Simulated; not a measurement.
SrCl2 in the CdCl2-type structure (it has left that coordination) at its r2SCAN+rVV10 geometry, run in a plane-wave code at 3 levels of theory. The cell comes from a prototype generator: it can be a known phase or a hypothetical one. No magnetic order is allowed.

The HSE06+SOC input:
```yaml
crystal:
  lattice:
    - [2.456721539, 1.4183888419, 4.0153157559]
    - [-2.456721539, 1.4183888419, 4.0153157559]
    - [0.0, -2.8367776838, 4.0153157559]
  atoms:
    - { symbol: Sr, position: [0.0, 0.0, 0.0] }
    - { symbol: Cl, position: [0.2499511422, 0.2499511422, 0.2499511422] }
    - { symbol: Cl, position: [0.7500488578, 0.7500488578, 0.7500488578] }
kpoints:
  mp_grid: { grid: [4, 4, 4] }
  band_path:
    path:
      - [0.0, 0.0, 0.0]
      - [0.5, 0.5, 0.5]
      - [0.7501454743, 0.2498545257, 0.5]
      - [0.5, -0.2498545257, 0.2498545257]
      - [0.5, 0.0, 0.0]
      - [0.3749272629, -0.3749272629, 0.0]
      - [0.6250727371, 0.0, 0.3749272629]
      - [0.5, 0.0, 0.5]
      - [0.0, 0.5, 0.5]
    npoints: 1
hamiltonian:
  xc: hse06
scf:
  occupations: { method: fixed }
  n_extra_bands: 8
magnetization:
  noncollinear: true
  spin_orbit: true
output:
  eigenvalues: true
```

Main results, then, where recorded, the levels near the gap in eV from the Fermi energy (columns number the bands from 0), one row a point of the path (Γ, T, H₂, H₀, L, S₀, S₂, F, F):
```
Crystal: 3 atoms, lattice volume = 83.950 Å³
Symmetry: 12 space group operations + 12 with time reversal
Magnetic group: BNS 166.98 (UNI 1328)
```
```
Basis set: ecut = 420 eV, 1639 PW (Γ)
k-points: 13 of 64
Exchange kernel: α = 0.2500, screened, ω = 0.2079 Å⁻¹, Wigner–Seitz truncation, v(0) = 1043.4756 eV·Å³, q-mesh 4×4×4
hybrid outer 1: dexx = +4.875e-3 eV, tail = 4.67e-6 eV
hybrid outer 2: dexx = +6.225e-8 eV, tail = 7.39e-8 eV, Δε = 6.69e-4 eV
hybrid SCF converged: 2 outer / 10 inner (+4 warm-up)
Free energy (F): -5713.939942 eV
Fermi energy:    2.285450 eV
```
```tsv
band_18	band_19	band_20	band_21	band_22	band_23	band_24	band_25	band_26	band_27	band_28	band_29
-0.473	-0.473	-0.318	-0.318	-0.317	-0.317	6.667	6.667	7.532	7.532	7.532	7.532
-1.433	-1.433	-1.196	-1.196	-1.094	-1.094	8.213	8.213	8.232	8.232	9.110	9.110
-1.309	-1.309	-0.322	-0.322	-0.112	-0.112	7.589	7.589	8.538	8.538	8.771	8.771
-1.309	-1.309	-0.322	-0.322	-0.112	-0.112	7.589	7.589	8.538	8.538	8.771	8.771
-1.433	-1.433	-1.195	-1.195	-1.093	-1.093	8.214	8.214	8.234	8.234	9.112	9.112
-0.773	-0.773	-0.566	-0.566	-0.116	-0.116	7.303	7.303	8.678	8.678	8.919	8.919
-0.773	-0.773	-0.566	-0.566	-0.116	-0.116	7.303	7.303	8.678	8.678	8.919	8.919
-0.468	-0.468	-0.378	-0.378	0.000	0.000	6.819	6.819	8.605	8.605	9.262	9.262
-0.468	-0.468	-0.378	-0.378	0.000	0.000	6.819	6.819	8.605	8.605	9.262	9.262
```

With HSE06+SOC the valence top lies at F and the conduction bottom at Γ, 6.67 eV higher; the smallest vertical gap, at F, is 6.82 eV.

DDH-PBE0. Against the first input these blocks differ (the band path and keys that only write files left aside):
```yaml
crystal:
  # lattice and atoms as above
  host: atoms
hamiltonian:
  xc:
    exchange: pbe
    correlation: pbe
    exx: { coeff: inverse_dielectric }
scf:
  occupations: { method: fixed }
  n_extra_bands: 4
output:
  forces: true
  stress: true
  eigenvalues: true
```
(magnetization left out)

```
ε∞ on k-mesh 4×4×4 of a primitive cell: xx 2.9332, yy 2.9332, zz 2.9329; 3/Tr ε∞, of that cell with its empty space = 0.34093681143060944
Basis set: ecut = 420 eV, 1639 PW (Γ)
k-points: 13 of 64
hybrid outer 1: dexx = +1.558e-2 eV, tail = 2.91e-5 eV
hybrid outer 2: dexx = +1.205e-6 eV, tail = 2.31e-8 eV, Δε = 1.79e-3 eV, ΔF = 1.20e-4 eV/Å
hybrid SCF converged: 2 outer / 12 inner (+2 warm-up)
Free energy (F): -5716.809265 eV
Fermi energy:    1.403578 eV
--- Stress (GPa, compression-positive) ---
        0.641533       0.000000       0.000000
        0.000000       0.641533       0.000000
        0.000000       0.000000       0.623850
  P = ⅓ Tr σ = 0.6356 GPa (6.356 kbar)
```
```tsv
band_9	band_10	band_11	band_12	band_13	band_14
-0.382	-0.382	-0.381	8.137	9.093	9.093
-1.480	-1.196	-1.196	9.815	9.815	10.594
-1.371	-0.336	-0.117	9.122	10.137	10.368
-1.371	-0.336	-0.117	9.122	10.137	10.368
-1.481	-1.197	-1.194	9.815	9.820	10.596
-0.792	-0.599	-0.120	8.829	10.273	10.541
-0.792	-0.599	-0.120	8.829	10.273	10.541
-0.440	-0.437	0.000	8.330	10.205	10.909
-0.440	-0.437	0.000	8.330	10.205	10.909
```

DDH-PBE0 gives an indirect gap of 8.14 eV, from F to Γ; the least direct gap is 8.33 eV at F. The mean pressure is +0.6 GPa (compression positive), so DDH-PBE0 would enlarge the cell's volume. (The program warns that its thresholds are loose for a hybrid's stress.)

Question: In the first input these blocks are replaced (the band path and keys that only write files left aside):
```yaml
hamiltonian:
  xc: hf
scf:
  occupations: { method: fixed }
  n_extra_bands: 4
output:
  forces: true
  stress: true
  eigenvalues: true
```
(magnetization left out)
What comes out?

Answer:
```
Basis set: ecut = 420 eV, 1639 PW (Γ)
k-points: 13 of 64
hybrid outer 1: dexx = +2.846e-1 eV, tail = 1.32e-3 eV
hybrid outer 2: dexx = +1.039e-4 eV, tail = 8.76e-6 eV, Δε = 1.34e-2 eV, ΔF = 9.35e-4 eV/Å
hybrid outer 3: dexx = +8.287e-7 eV, tail = 9.10e-8 eV, Δε = 1.09e-3 eV, ΔF = 4.23e-5 eV/Å
hybrid outer 4: dexx = +8.377e-9 eV, tail = 3.33e-9 eV, Δε = 1.04e-4 eV, ΔF = 1.41e-6 eV/Å
hybrid SCF converged: 4 outer / 19 inner (+2 warm-up)
Free energy (F): -5641.189914 eV
Fermi energy:    -0.921763 eV
--- Stress (GPa, compression-positive) ---
        4.662038       0.000000       0.000000
        0.000000       4.662038       0.000000
        0.000000       0.000000       4.640370
  P = ⅓ Tr σ = 4.6548 GPa (46.548 kbar)
```
```tsv
band_9	band_10	band_11	band_12	band_13	band_14
-0.454	-0.454	-0.452	13.548	15.048	15.048
-1.710	-1.402	-1.402	15.747	15.854	15.854
-1.592	-0.351	-0.141	14.605	16.217	16.585
-1.592	-0.351	-0.141	14.605	16.217	16.585
-1.711	-1.402	-1.399	15.749	15.853	15.860
-0.884	-0.683	-0.132	14.332	16.493	16.744
-0.884	-0.683	-0.132	14.332	16.493	16.744
-0.480	-0.478	0.000	13.798	16.502	17.289
-0.480	-0.478	0.000	13.798	16.502	17.289
```
With Hartree-Fock the valence top lies at F and the conduction bottom at Γ, 13.55 eV higher; the smallest vertical gap, at F, is 13.80 eV. At this geometry Hartree-Fock finds +4.7 GPa, compression counted positive: its own equilibrium volume is larger. The stress of a hybrid is loosely converged here.

Totals of different functionals, or with and without spin-orbit coupling, can't be compared.

Only the levels marked +SOC include spin-orbit coupling.

The meshes of the hybrids are coarse, so their gaps aren't converged to the digits shown.

Timing: 7 timed runs behind this (inputs of 3 atoms) took 7.9 s to 6.6 min of wall time each (median 81 s), on 2 threads (processor not recorded). For example: PBE band structure, 7.9 s; r2SCAN+rVV10 relaxation, 60 s. Launch command: `dft run input.yaml --threads 2 --pin off --max-ram 2211MiB --backend cpu --events-out ev --progress --plain --runs-dir out`. Each time covers all that its run computed. The program was a development build.
